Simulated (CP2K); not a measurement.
Runs of CP2K 2026.2 on NbW. It takes space group Fm-3m (No. 225, cubic). The conventional cell has a = 5.359 Å, b = 5.359 Å, c = 5.359 Å, α = 90.00°, β = 90.00°, γ = 90.00°. Nb (site symmetry m-3m) has 6 W at 2.68 Å as nearest neighbours. W (site symmetry m-3m) has 6 Nb at 2.68 Å as nearest neighbours. The cell was built by a generator and needn't be a form met in nature.

| task | level | smearing | hirshfeld SHAPE_FUNCTION | VORONOI_RADII | CUTOFF of the grids | gap on the mesh (eV) | pressure (GPa) |
| --- | --- | --- | --- | --- | --- | --- | --- |
| atomic charges | PBEsol | fermi-dirac 0.05 eV | GAUSSIAN | COVALENT | 675 Ry | none | -5.0 |
| atomic charges | BLYP | fermi-dirac 0.05 eV | GAUSSIAN | COVALENT | 675 Ry | none | 7.5 |
| atomic charges | LDA | fermi-dirac 0.05 eV | GAUSSIAN | COVALENT | 675 Ry | none | -7.6 |
| atomic charges | RPBE | fermi-dirac 0.05 eV | GAUSSIAN | COVALENT | 675 Ry | none | 2.4 |
| atomic charges | AM05 | fermi-dirac 0.05 eV | GAUSSIAN | COVALENT | 675 Ry | none | (a) |
| atomic charges | MS2 | fermi-dirac 0.05 eV | GAUSSIAN | COVALENT | 675 Ry | none | (b) |

Alike in all rows: potentials or basis POTENTIAL_UZH Nb GTH-PBE-q13, W GTH-PBE-q14; TZVP-MOLOPT-PBE-GTH basis; no spin polarisation; cell as given; k mesh 9 × 9 × 9.

**Question.** Fill in the values left out.

**Answer.** (a) -5.7; (b) -1.3.

Caveats: the potentials were made for another functional, which shifts forces and pressure; the basis of atomic orbitals isn't converged, which shifts pressures, moduli and gaps.

A k mesh can miss the band edges, and the runs leave out spin-orbit coupling on Nb, W.

A gap of «none» marks a metal or a gap under the smearing width.

Runs at the PBE level aren't shown here.

Run times: 6 timed runs behind this (inputs of 2 atoms) took 1.8 to 4.6 min of wall time each (median 2.1 min), on one thread of Intel Xeon 6975P-C (Granite Rapids). Launch command: `OMP_NUM_THREADS=1 cp2k.psmp -i nbw_charges.inp -o nbw_charges.out`. The hosts were shared with other jobs, which can slow a run.
